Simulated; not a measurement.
All numbers below come from DFT PBE, scalar-relativistic, plane waves, PAW. Settings: cutoff 420 eV, Γ-centred meshes spaced at most about 0.3 Å⁻¹, and about 0.25 Å⁻¹ or finer for metals (2π included), Gaussian smearing. No spin polarisation.

Temperature and zero-point effects are left out.

Compare these two cells of GeP₅, each relaxed at this level.

A. Space group P-6m2 (No. 187), hexagonal, a = 6.907 Å, c = 3.005 Å. Around Ge lie 2 Ge at 3.01 Å; around P on a site of symmetry mm2 lie 1 P at 2.17 Å and 2 P at 2.36 Å; P on a site of symmetry -6m2 is surrounded by 3 P at 2.17 Å; P on a second site of symmetry -6m2 is surrounded by 6 P at 2.36 Å and 2 P at 3.01 Å.

B. Space group P6/mmm (No. 191), hexagonal, a = 6.141 Å, c = 3.196 Å. Ge has 6 P at 3.07 Å and 2 Ge at 3.20 Å; around P on a site of symmetry mmm lie 4 P at 2.39 Å, 6 P at 3.07–3.20 Å and 2 Ge at 3.07 Å; P on a site of symmetry -6m2 is surrounded by 6 P at 2.39 Å.

Question: Which form is favoured at zero pressure, and by what margin per atom?

Answer: B is lower, by 0.36 eV/atom. A has space group P-6m2 (No. 187), 20.7 Å³/atom and no gap on its mesh; B has space group P6/mmm (No. 191), 17.4 Å³/atom and no gap. Counting P atoms around Ge (those within 1.25 times the shortest such distance or 1.15 times the sum of covalent radii, 1.27 where that leaves under three; the shortest distance is added where it exceeds 1.18 times the sum of covalent radii), A has Ge 21 from 3.8 Å and B has Ge 6 from 3.1 Å. A and B both hold P–P bonds in all directions. The denser one is the lower, and pressure would at first widen the difference. Even the lower one lies +0.43 eV/atom against the reference forms of the elements (uncorrected), so neither is stable at this level. Both come from invented guesses.

In P-6m2, P6/mmm an odd number of electrons in the primitive cell allows no gap without spin; a larger cell or a magnetic state could open one. Cells relaxed within their symmetry can be saddle points.
